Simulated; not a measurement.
Relaxed free-standing sheet of LaSi$_{2}$:

```
La Si
1.0
     3.85821    0.00000    0.00000
    -1.92910    3.34130    0.00000
     0.00000    0.00000   30.00000
La Si
1 2
Direct
  0.00000 0.00000 0.57456
  0.33333 0.66667 0.50744
  0.66667 0.33333 0.48466
```

All numbers below come from DFT PBE+D3(BJ), scalar-relativistic, plane waves, PAW. Plane waves to 420 eV, a k mesh through Γ of 12×12×1 on the computed 3-atom cell and Gaussian smearing (0.10 eV); no spin polarisation. The sheet is isolated along c (Coulomb cut-off).

- Band gap on the sampled k points: none (metal)
- Work function: 3.50 eV (top face), 4.54 eV (bottom face)
- Bader charges (e): La1 0.68, Si2 -0.56, Si3 -0.12

Spin-orbit coupling is left out, which matters for the bands of heavy elements. Empty f levels come out too low without a Hubbard U and can form the conduction band's edge or flat bands above it. The sheet is a generated trial structure of the MX2ene type, which may not exist.

Time and hardware: the PBE+D3(BJ) single point behind this (3 atoms in its input) took 46 s (wall time) on 2 threads of Arm Neoverse V2, with a peak memory of 0.63 GiB. The host was shared with other jobs. The program was a development build.
